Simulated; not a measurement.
## What DFT gives for Mg$_{7}$S$_{8}$

```
CELL_PARAMETERS angstrom
0.00000 5.23185 5.23185
5.23185 0.00000 5.23185
5.23185 5.23185 0.00000
ATOMIC_POSITIONS crystal
Mg 0.00000 0.00000 0.50000
Mg 0.00000 0.50000 0.00000
Mg 0.00000 0.50000 0.50000
Mg 0.50000 0.00000 0.00000
Mg 0.50000 0.00000 0.50000
Mg 0.50000 0.50000 0.00000
Mg 0.50000 0.50000 0.50000
S 0.25000 0.25000 0.25000
S 0.24699 0.24699 0.75301
S 0.24699 0.75301 0.24699
S 0.24699 0.75301 0.75301
S 0.75301 0.24699 0.24699
S 0.75301 0.24699 0.75301
S 0.75301 0.75301 0.24699
S 0.75000 0.75000 0.75000
```

The numbers come from plane-wave PAW DFT: PBE, collinear spin, 420 eV, 4×4×4 Γ-centred k points, fermi-dirac occupations (width 0.1 eV). Nothing was relaxed.

The state carries no moments; the state need not be the lowest.

(1) Which element gives electrons and which takes them?

(2) What does the stress say?

(3) What happens at the Fermi level?

(4) Which atom feels the largest force, and which way?

Origin: a cell with a point defect, so it need not be a known compound.

## Answers

(1) Bader charges in e: Mg +1.66, S -1.61 to -1.40. In the mean Mg gives up most and S takes most.

(2) The pressure is -1.4 GPa (compression positive), so with the atoms held at these fractions the cell would first shrink.

(3) It is a metal, with about 10 states/eV a cell as the mean within 0.25 eV of the Fermi level, mostly S p (98 %).

(4) The largest is on S9 (and as large on other atoms): 0.34 eV/Å, components (0.00, 0.00, 0.34). It makes 89° with the line to a nearest neighbour, Mg2 at 2.62 Å.

Timing: the run behind this (15 atoms in its input) took 75 s on 2 threads (processor not recorded). The command was `dft run input.yaml --threads 2 --pin off --max-ram 5120MiB --backend cpu --events-out ev --progress --plain --runs-dir out`. The program was a development build.
